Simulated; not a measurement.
## LiZr₄N: a bulk modulus from differences

The cell was found from a proposed guess, not taken from experiment.

Level of theory: DFT PBE, scalar-relativistic, plane waves, PAW. The final run on the 6-atom cell used 420 eV, a Γ-centred 12×12×4 mesh, 0.10 eV smearing and no spin polarisation.

```cif
data_structure
_symmetry_space_group_name_H-M 'P-3m1'
_symmetry_Int_Tables_number 164
_cell_length_a 3.1990
_cell_length_b 3.1990
_cell_length_c 13.4229
_cell_angle_alpha 90.000
_cell_angle_beta 90.000
_cell_angle_gamma 120.000
_cell_volume 118.96
loop_
_atom_site_label
_atom_site_type_symbol
_atom_site_symmetry_multiplicity
_atom_site_Wyckoff_symbol
_atom_site_fract_x
_atom_site_fract_y
_atom_site_fract_z
_atom_site_occupancy
Li1 Li 1 a 0.00000 0.00000 0.00000 1
Zr1 Zr 2 d 0.66667 0.33333 0.40169 1
Zr2 Zr 2 d 0.66667 0.33333 0.79623 1
N1 N 1 b 0.00000 0.00000 0.50000 1
```

The cell was set to several volumes, with shape and atoms relaxed at each where symmetry leaves them free. Pressure is positive in compression, and energies count from the lowest row. No row has a gap on its mesh.

| row | V (Å³/atom) | P (GPa) | ΔE (meV/atom) |
| --- | --- | --- | --- |
| 1 | 17.448 | 10.34 | 67.5 |
| 2 | 18.042 | 7.02 | 35.2 |
| 3 | 18.637 | ? | ? |
| 4 | 19.232 | 1.84 | 3.6 |
| 5 | 19.827 | -0.02 | 0.0 |
| 6 | 20.422 | -1.86 | 3.5 |
| 7 | 21.016 | -3.47 | 13.5 |
| 8 | 21.809 | -5.19 | 35.2 |

Question: Find B = −V·ΔP/ΔV from rows 4 and 6 and from rows 1 and 2, and from the two its slope B′ and its value B0 at zero pressure.

Answer: Rows 4 and 6 give −(19.232 + 20.422)/2 × (-1.86 − (1.84))/(20.422 − 19.232) = 61.6 GPa at a mean pressure of -0.01 GPa. Rows 1 and 2 give −(17.448 + 18.042)/2 × (7.02 − (10.34))/(18.042 − 17.448) = 99.2 GPa at a mean pressure of 8.68 GPa. So B′ = (99.2 − 61.6)/(8.68 − (-0.01)) = 4.33 and B0 = 61.6 − 4.33 × (-0.01) = 61.6 GPa. A third-order Birch–Murnaghan fit to all the energies gives B0 = 63.9 GPa and B′ = 3.8.

Question: Estimate the pressure and energy of row 3.

Answer: From row 5, V0 = 19.827 × (1 + (-0.02)/61.6) = 19.821 Å³/atom. Murnaghan's form P = (B0/B′)·[(V0/V)^B′ − 1] gives (61.6/4.33) × [(19.821/18.637)^4.33 − 1] = 4.35 GPa; the computed pressure is 4.16 GPa, so the estimate is off by +0.19 GPa. The work of compression from row 4, with the mean of the two pressures, gives ΔE = 3.6 + (4.35 + 1.84)/2 × (19.232 − 18.637)/160.2 × 1000 = 15.1 meV/atom (1 eV/Å³ = 160.2 GPa); the computed value is 14.4 meV/atom.

All volumes keep the k mesh of the relaxed cell. A later test with randomly moved atoms came back to the same energy, though modes that don't fit the test's cell weren't probed.

Wall-clock times with 6 atoms in the input, where recorded: PBE cell relaxation (2 runs), 32 s to 3.1 min each; PBE fixed-volume relaxation (7 runs), 3.2 to 3.8 min each. They ran on one thread of AMD EPYC (Zen 3). Launch command: `dft run input.yaml --threads 1 --pin off --max-ram 2560MiB --backend cpu --events-out ev --progress --plain --runs-dir out`. This isn't a like-for-like benchmark. The hosts were shared with other jobs. The program was a development build.
